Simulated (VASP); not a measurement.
Cs2LiP: optical spectrum with optPBE-vdW

Crystal: Cs2LiP.

```xyz
4
Lattice="2.9569 1.7072 5.2543 -2.9569 1.7072 5.2543 0.0000 -3.4144 5.2543" Properties=species:S:1:pos:R:3 pbc="T T T"
Cs    0.0000    0.0000   14.4965
Cs    0.0000    0.0000    7.5066
Li    0.0000    0.0000    2.3136
P     0.0000    0.0000    4.8636
```

The cell was built by a generator and needn't be a form met in nature.

| Property | Result |
| --- | --- |
| Program | VASP 6.6.1 |
| Task | optical spectrum |
| Functional | optPBE-vdW |
| Potentials or basis | VASP PAW PBE potentials, release 64 (Cs_sv_GW, Li_GW, P_GW) |
| Cutoff | 550 eV |
| k mesh | 5 × 5 × 5 |
| Occupations | fermi-dirac, width 0.02 eV |
| Spin | spin-orbit coupling, no magnetisation |
| Further INCAR settings | ALGO = Normal; EDIFF = 1e-06; NBANDS = 120 |

```yaml
Pressure: 3.8 GPa
Largest_force: 3.779 eV/Å
Valence_electrons_inside_the_program's_atomic_spheres: Cs 7.34, 7.47; Li 0.26; P 2.81
```

Forces on the atoms (eV/Å):
```
Cs   0.000  0.000  0.080
Cs   0.000  0.000  3.416
Li   0.000  0.000  0.282
P    0.000  0.000 -3.779
```

Stress tensor (GPa, compression positive):
```
2.35 0.00 0.00
0.00 2.35 0.00
0.00 0.00 6.66
```

Dielectric function (mean over the directions given):
```tsv
energy (eV)	real part	imaginary part
0.29	12.04	0.59
1.27	5.38	9.02
2.35	0.45	5.19
3.33	2.94	1.83
4.41	0.92	5.18
5.39	-0.36	2.68
6.46	1.07	1.11
7.54	1.31	1.57
8.52	1.13	1.20
9.60	1.52	1.17
10.58	1.49	1.86
11.65	1.42	1.58
12.63	0.81	2.12
13.71	0.29	1.69
14.79	0.04	1.44
15.77	-0.04	1.08
16.84	0.02	0.82
17.82	0.11	0.61
18.90	0.13	0.45
19.98	0.24	0.37
```

It took 29 min on 1 thread of AMD EPYC 9R45 96-Core Processor (Zen 5), on a shared host, peak memory 2.1 GiB.

Caveat: spectra need much finer meshes, so this one isn't converged; independent-particle spectra lack excitons; the PAW data sets were made with another functional, which shifts forces and pressure a little.
